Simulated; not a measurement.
The calculation used an electronic-structure code, DFT PBE, scalar-relativistic, plane waves, PAW. All cells share a 420 eV cutoff and Γ-centred k meshes spaced at most about 0.3 Å⁻¹ (about 0.25 or finer for metals, 2π included). No spin polarisation in the final relaxations.

Temperature and zero-point effects are left out. All come from trial cells, and lower structures may exist.

Question: Order these relaxed structures of Mo3Ru by energy, lowest first, with the energy over the lowest of them.
A.

```
CELL_PARAMETERS angstrom
0.00000 3.13267 3.13267
3.13267 0.00000 3.13267
3.13267 3.13267 0.00000
ATOMIC_POSITIONS crystal
Mo 0.75000 0.75000 0.75000
Mo 0.25000 0.25000 0.25000
Mo 0.00000 0.00000 0.00000
Ru 0.50000 0.50000 0.50000
```

B.

```
CELL_PARAMETERS angstrom
2.73325 0.00000 0.00000
0.00000 3.98804 0.00000
0.00000 0.00000 5.66209
ATOMIC_POSITIONS crystal
Mo 0.50000 0.50000 0.24121
Mo 0.00000 0.00000 0.50000
Mo 0.50000 0.50000 0.75879
Ru 0.00000 0.00000 0.00000
```

C.

```
CELL_PARAMETERS angstrom
2.76524 0.00000 0.00000
-1.38262 2.39477 0.00000
0.00000 0.00000 9.33186
ATOMIC_POSITIONS crystal
Mo 0.33333 0.66667 0.50000
Mo 0.66667 0.33333 0.23716
Mo 0.66667 0.33333 0.76284
Ru 0.33333 0.66667 0.00000
```

Answer: A (0 meV/atom), B (62 meV/atom), C (73 meV/atom). Forms: A BiF3 (D0_3) type, Fm-3m; B Mo and Ru ordered on fcc sites, Pmmm; C Mo and Ru ordered on hcp sites, P-6m2. Counting all near atoms (those within 1.25 times the shortest distance at each site; a plus sign parts nearer from farther groups): A has Mo 8+6, Ru 8+6; B has Mo 12, Ru 12; C has Mo 12, Ru 12. Even the lowest lies +0.17 eV/atom against the elements.

The k mesh leaves some 4 meV/atom of noise in the energy of each metallic cell. Cells relaxed within their symmetry can be saddle points. Some candidate types were left out of the draw beforehand, so a known form may be missing.

Time and hardware: 3 of the runs behind this (PBE cell relaxation; inputs of 4 atoms) took 63 s to 7.2 min of wall time each, on one thread of Intel Xeon at 2.5 GHz (Skylake/Cascade Lake). Launch command: `dft run input.yaml --threads 1 --pin off --max-ram 2560MiB --backend cpu --events-out ev --progress --plain --runs-dir out`. The hosts were shared, and the program was a development build.
